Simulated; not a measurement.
Rocksalt BN was put through the program (plane waves). It starts from the r2SCAN minimum.

The cell given to it:
```
B N
1.0
     0.00000    1.74583    1.74583
     1.74583    0.00000    1.74583
     1.74583    1.74583    0.00000
B N
1 1
Direct
  0.00000 0.00000 0.00000
  0.50000 0.50000 0.50000
```

What the program printed (shortened):
```
Functional definition: HSE06
Crystal: 2 atoms, lattice volume = 10.642 Å³
Basis set: ecut = 420 eV, 181 PW (Γ)
Bands: 8, of which v1, the nominal top of the filled ones, is band 4 counted from 1 (3 counted from 0)
Symmetry: 48 space group operations
Space group: Fm-3m (ITA 225)
k-points: 29 of 512
Exchange kernel: α = 0.2500, screened, ω = 0.2079 Å⁻¹, Wigner–Seitz truncation, v(0) = 1043.6376 eV·Å³, q-mesh 8×8×8
preconditioner: auto → none  [insulator: Δε(μ)=2.408 eV  σ=0.020 eV  ℏωp=32.2 eV]
relax step 1: F+E_penalty+E_count = -538.70645550 eV  P = -8.413 GPa  Ω = 10.642 Å³
relax step 2: F+E_penalty+E_count = -538.71158816 eV  P = -3.994 GPa  Ω = 10.529 Å³
relax step 3: F+E_penalty+E_count = -538.71346493 eV  P = +0.108 GPa  Ω = 10.428 Å³
relax step 4: F+E_penalty+E_count = -538.71344886 eV  P = -0.002 GPa  Ω = 10.431 Å³
relax step 5: F+E_penalty+E_count = -538.71250463 eV  P = -0.181 GPa  Ω = 10.431 Å³  (SCF on a basis re-selected at this cell)
relax step 6: F+E_penalty+E_count = -538.71253454 eV  P = -0.002 GPa  Ω = 10.427 Å³
relax step 7: F+E_penalty+E_count = -538.71253454 eV  P = -0.003 GPa  Ω = 10.427 Å³  (SCF on a basis re-selected at this cell)
hybrid SCF converged: 2 outer / 4 inner (+0 warm-up)
Free energy (F): -538.712535 eV
Fermi energy:    15.527506 eV
--- Stress (GPa, compression-positive) ---
       -0.003396       0.000000       0.000000
        0.000000      -0.003396       0.000000
        0.000000       0.000000      -0.003396
  P = ⅓ Tr σ = -0.0034 GPa (-0.034 kbar)
--- Relaxed structure (5 steps of the walk, 5 accepted, 2 SCFs on fresh bases) ---
  F+E_penalty+E_count = -538.71253454 eV
  cell:  # Å, volume = 10.4265 Å³
    - [0.000000, 1.733949, 1.733949]
    - [1.733949, 0.000000, 1.733949]
    - [1.733949, 1.733949, 0.000000]
  atoms:
    - { symbol: B, position: [0.000000, 0.000000, 0.000000] }
    - { symbol: N, position: [0.500000, 0.500000, 0.500000] }
```

**Question.** Which of these blocks stood in the input: relax, gw, phonons, dielectric, magnetization (spin_orbit)?

**Answer.** relax. The relax steps with a changing cell volume need the relax block with cell.

**Question.** Which k mesh was typed?

**Answer.** 8×8×8, Γ-centred.

**Question.** How were the bands filled?

**Answer.** With smearing of width σ = 0.02 eV (Fermi-Dirac in this run).

Command: `dft run input.yaml --threads 2 --pin off --max-ram 2211MiB --backend cpu --events-out ev --progress --plain --runs-dir out`. It took 37 s on 2 threads of Arm Neoverse V1 (shared host); peak host memory 0.68 GiB.

The calculation is spin-unpolarised, and the structure need not be a phase that has been made.
